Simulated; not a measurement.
input.yaml

```yaml
crystal:
  lattice:
    - [0.0, 2.4634331982, 2.4634331982]
    - [2.4634331982, 0.0, 2.4634331982]
    - [2.4634331982, 2.4634331982, 0.0]
  atoms:
    - { symbol: Co, position: [0.125, 0.125, 0.125], spin: 1.7 }
    - { symbol: Co, position: [0.875, 0.875, 0.875], spin: -1.7 }
hamiltonian:
  xc: blyp
  pseudopotentials:
    kind: paw
    paw:
      Co: "pseudopotentials/Co.paw"
basis:
  ecutwfc: 420
  fft_grid_basis: typed
kpoints:
  mp_grid: { grid: [11, 11, 11], shift: [0, 0, 0] }
magnetization:
  spin_polarized: true
scf:
  occupations: { method: fermi_dirac, width: 0.05 }
relax:
  max_steps: 60
  f_tol: 0.01
  cell: {}
output:
  write_density: true
  write_potential: true
  elf: true
  volumetric_format: npy
```

Output

```
Engine: dft, aarch64-unknown-linux-gnu
Pseudopotentials: kind: paw
Pseudopotential: Co, paw, valence charge 17, recommended cutoff 420 eV (normal) 
Functional definition: BLYP
  parameter beta = 0.0042
  parameter a = 0.04918
  parameter b = 0.132
  parameter c = 0.2533
  parameter d = 0.349
  exchange = b88_x(beta = beta)
  correlation = lyp_c(a = a, b = b, c = c, d = d)
Crystal: 2 atoms, lattice volume = 29.899 Å³
Basis set: ecut = 420 eV, 561 PW (Γ), exchange–correlation on 48×48×48 points (8 copies of the dense FFT grid, shifted against one another)
Bands: 23, of which v1, the nominal top of the filled ones, is band 17 counted from 1 (16 counted from 0)
Symmetry: 24 space group operations
Space group: F-43m (ITA 216), of the structure as read, at distance tolerance 3.1e-5 Å
Magnetic group: BNS 227.130 (UNI 1632), of the structure as read, at distance tolerance 3.1e-5 Å
k-points: 56 of 1331 (time reversal used)
Non-local potential: Co, projectors of the file, l = 0: 3, l = 1: 2, l = 2: 3, l = 3: 1
PAW form: soft (Blöchl's): semilocal exchange-correlation on the pseudo side does not see the compensation charge
PAW frozen core: Co, regenerated for the run's functional, and the local potential with it (the file was generated under x = pbe(κ = 0.804, μ = 0.2195149727645171), c = pbe(β = 0.06672455060314922))
PAW one-centre angular grid: Co, 590 points (default); XC on 64 Gauss nodes
Initial density: superposition of atomic densities (chi_scale 0.1, normalization cell)
Starting moments: Σ|m| = 3.4 μB on 2 of 2 sites
Starting magnetic order: antiferromagnet; an inversion exchanges its spin sublattices: spin-degenerate at every k-point
Initial wavefunctions: pseudopotential atomic-orbital guess
Functional: x = b88, c = lyp
iter 1 solved again at ethr=1.41e-3 eV; its pass at ethr=3.10e-3 eV (dr2=4.78e-1 eV) is discarded
SCF iter   1: F=—  HF=-10263.547636 eV  |F-HF|=—  |Δ(HF+E_count)|=         —  Δρ=4.32e-2 (↑4.32e-2 ↓4.32e-2)  dr2=4.83e-1  dr2_m=2.87e-1  M=-0.000 μB ∫|m|=2.679 μB  β_m=0.30  ethr=1.41e-3  ⟨swp⟩=1.0  Hψ=13795  notcnv=0
...
basis re-selected at this cell: Δ(F+E_penalty+E_count) = -2.037e-4 eV, ΔP = -0.003 GPa vs the last step (what re-selecting the basis moved, of the pressure what is left beyond the Pulay correction that the steps carried, after the strain that the cell walked since its last selection, with what the two solves' SCF thresholds leave and, on support functions, any second-order correction that the steps lacked; it is no measure of the basis error at this ecutwfc). This SCF's stress stands 7.80e-3 GPa from its target on what of the cell is left free (relax.cell.stress_tol is 5.00e-2 GPa) and its largest allowed force component is 8.56e-17 eV/Å (relax.f_tol is 1.00e-2 eV/Å): within both
SCF converged after 11 iterations
Magnetization: -3.4271 μB (15.2864 up, 18.7136 down)
Absolute magnetization: 3.6462 μB (∫|ρ↑−ρ↓|, with the PAW one-centre terms)
Spin contamination: 0.0677 ħ² per cell (⟨S²⟩ above its minimum at these occupations)
Per-site moments (μB) at R_I (Å): [(-1.7314104971372035, 0.9210172397154648), (-1.731411376365619, 0.9210172397154648)]
Free energy (F): -10266.661974 eV
Harris-Foulkes:  -10266.661974 eV  (|F-HF|=1.09e-11)
Internal energy: -10266.644436 eV  (E = F + TS)
E sigma→0 (E₀):  -10266.653205 eV
Entropy (-TS):   -0.017537 eV (-8.769 meV/atom)
Fermi energy:    10.608969 eV
--- Per-component energies (eV) ---
  E_band       = -748.841747
  E_kinetic    = 907.684583
  E_local      = -7560.297039  (includes V_loc(G=0)·N_el)
  E_nonlocal   = 913.664223
  E_hartree    = 3190.687324
  E_xc         = -311.903247
  E_vxc        = -400.584420  (∫ρ·V_xc dr)
  E_paw        = -3059.018871  (= ΣΔE_a)
  E_vpaw       = -990.684010  (= ΣTr[D̂ρ^β])
  E_aug_tail   = 0.000135  (compensation charges beyond the density's cutoff)
  E_ewald      = -4347.475726
  E_core_change = 0.014181  (= ΣΔE_core)
  E_smearing   = -0.017537  (= −TS)
  E_closure    = 0.000000  (closes the sum)
  Σ components = -10266.661974   (vs F -10266.661974, Δ=0.00e0)
--- Forces (eV/Å), atoms counted from 1 ---
  atom   1  Co    -0.00000000    -0.00000000    -0.00000000
  atom   2  Co     0.00000000     0.00000000     0.00000000
  max |Σ_I F_I| component: 4.63e-18 eV/Å
--- Stress (GPa, compression-positive) ---
        0.007803       0.000000       0.000000
        0.000000       0.007803      -0.000000
        0.000000      -0.000000       0.007803
  P = ⅓ Tr σ = 0.0078 GPa (0.078 kbar)
--- Band table (eV; the first three rows and the last of 112) ---
  k-point 0 ↑: bands = ["-82.9581", "-82.8106", "-46.4599", "-46.4599", "-46.4599", "-46.1833", "-46.1833", "-46.1833", "4.5234", "8.9895", "8.9895", "8.9895", "9.0093", "9.0093", "10.6223", "10.6223", "10.6223", "11.9692", "11.9692", "22.7765", "22.7765", "22.7765", "23.2414"]
  k-point 1 ↑: bands = ["-82.9559", "-82.8129", "-46.4623", "-46.4623", "-46.4591", "-46.1846", "-46.1809", "-46.1809", "4.6696", "8.8641", "8.8641", "8.9952", "9.1693", "9.1693", "10.5515", "10.6188", "10.6188", "11.9642", "11.9642", "20.5299", "21.9446", "21.9446", "24.0740"]
  k-point 2 ↑: bands = ["-82.9495", "-82.8192", "-46.4686", "-46.4686", "-46.4568", "-46.1880", "-46.1747", "-46.1747", "5.0990", "8.7918", "8.7918", "9.0194", "9.3163", "9.3163", "10.3505", "10.6373", "10.6373", "11.9439", "11.9439", "18.0508", "21.0582", "21.0582", "23.8087"]
  k-point 55 ↓: bands = ["-85.0065", "-84.9934", "-48.5543", "-48.5485", "-48.3905", "-48.3557", "-48.1954", "-48.1903", "6.9863", "7.0425", "7.7613", "7.8190", "8.1674", "8.3998", "8.5041", "8.6557", "10.1587", "10.1963", "11.8538", "12.4075", "13.0738", "14.3651", "23.1338"]
--- Relaxed structure (8 steps of the walk, 8 accepted, 2 SCFs on fresh bases) ---
  F+E_penalty+E_count = -10266.66197378 eV   max|allowed force component| = 8.558e-17 eV/Å   (the final SCF, on the basis selected at the relaxed cell)
  cell:  # Å, volume = 34.2744 Å³
    - [-1.7665064684963325e-33, 2.578179642560047, 2.578179642560047]
    - [2.578179642560047, 7.612487469430302e-33, 2.578179642560047]
    - [2.578179642560047, 2.578179642560047, 9.84023045118193e-35]
  atoms:
    - { symbol: Co, position: [0.125, 0.125, 0.125] }
    - { symbol: Co, position: [0.8749999999999999, 0.8749999999999999, 0.8749999999999999] }
```

The BLYP relaxation behind this (2 atoms in its input) took 64 s on 2 threads (processor not recorded). The program was a development build.
